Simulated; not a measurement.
Elements on the sites of an ideal hcp lattice, at a guessed lattice constant:

```
CELL_PARAMETERS angstrom
2.66410 -4.61435 0.00000
2.66410 4.61435 0.00000
0.00000 0.00000 8.52511
ATOMIC_POSITIONS crystal
Co 0.33333 0.16667 0.12500
Co 0.83333 0.16667 0.12500
Co 0.83333 0.16667 0.62500
Co 0.66667 0.33333 0.87500
Co 0.16667 0.33333 0.87500
Co 0.66667 0.83333 0.87500
Co 0.16667 0.83333 0.37500
Co 0.16667 0.83333 0.87500
Pd 0.33333 0.16667 0.62500
Pd 0.33333 0.66667 0.12500
Pd 0.33333 0.66667 0.62500
Pd 0.83333 0.66667 0.12500
Pd 0.83333 0.66667 0.62500
Pd 0.66667 0.33333 0.37500
Pd 0.16667 0.33333 0.37500
Pd 0.66667 0.83333 0.37500
```

Cell and atoms were relaxed without symmetry on coarser meshes and computed once more. The calculation used DFT PBE, scalar-relativistic, plane waves, PAW.

Plane waves to 420 eV, a k mesh through Γ of 5×6×4 on the computed 16-atom cell and Gaussian smearing (0.10 eV); collinear spin from starting moments 2.17 2.16 2.2 2.13 2.14 2.17 2.29 2.21 0.43 0.42 0.41 0.43 0.41 0.4 0.41 0.4 μB.

The relaxation ran on 3×3×2 (shifted) k points with a smearing of 0.1 eV, from sites shaken by 0.02 Å.

Question: What does the relaxation give?

Answer: A volume of 13.37 Å³/atom and no gap on the mesh. The atoms leave their sites by 0.10 Å (root mean square) and 0.18 Å at most, and the cell stretches by up to 0.7 % at fixed volume. One magnetic start was tried.

```yaml
crystal:
  lattice:
    - [2.67689, -4.63037, 0.00002]
    - [2.68451, 4.63477, -0.02409]
    - [-0.03853, -0.02227, 8.61618]
  atoms:
    - { symbol: Co, position: [0.33230, 0.16622, 0.11324] }
    - { symbol: Co, position: [0.83134, 0.16544, 0.10923] }
    - { symbol: Co, position: [0.82995, 0.16190, 0.64592] }
    - { symbol: Co, position: [0.66194, 0.31730, 0.88038] }
    - { symbol: Co, position: [0.15228, 0.31645, 0.88041] }
    - { symbol: Co, position: [0.67551, 0.85282, 0.87553] }
    - { symbol: Co, position: [0.16817, 0.83968, 0.36822] }
    - { symbol: Co, position: [0.17419, 0.85097, 0.88080] }
    - { symbol: Pd, position: [0.32932, 0.16040, 0.63409] }
    - { symbol: Pd, position: [0.33385, 0.66916, 0.11351] }
    - { symbol: Pd, position: [0.32685, 0.65952, 0.63953] }
    - { symbol: Pd, position: [0.83410, 0.66975, 0.11393] }
    - { symbol: Pd, position: [0.83081, 0.65969, 0.63912] }
    - { symbol: Pd, position: [0.66543, 0.33005, 0.36864] }
    - { symbol: Pd, position: [0.16239, 0.33037, 0.36862] }
    - { symbol: Pd, position: [0.66770, 0.83880, 0.37901] }
```

The final mesh leaves forces up to 0.07 eV/Å and stresses up to 0.7 GPa: the relaxation ran on a coarser mesh, so the cell's shape, its bonds and its energy belong partly to that mesh.

The k mesh is coarse.

Cost: 2 runs of about 49 core-minutes in all (earlier runs that led there not counted), on Intel Xeon Platinum 8375C (Ice Lake) (shared hosts).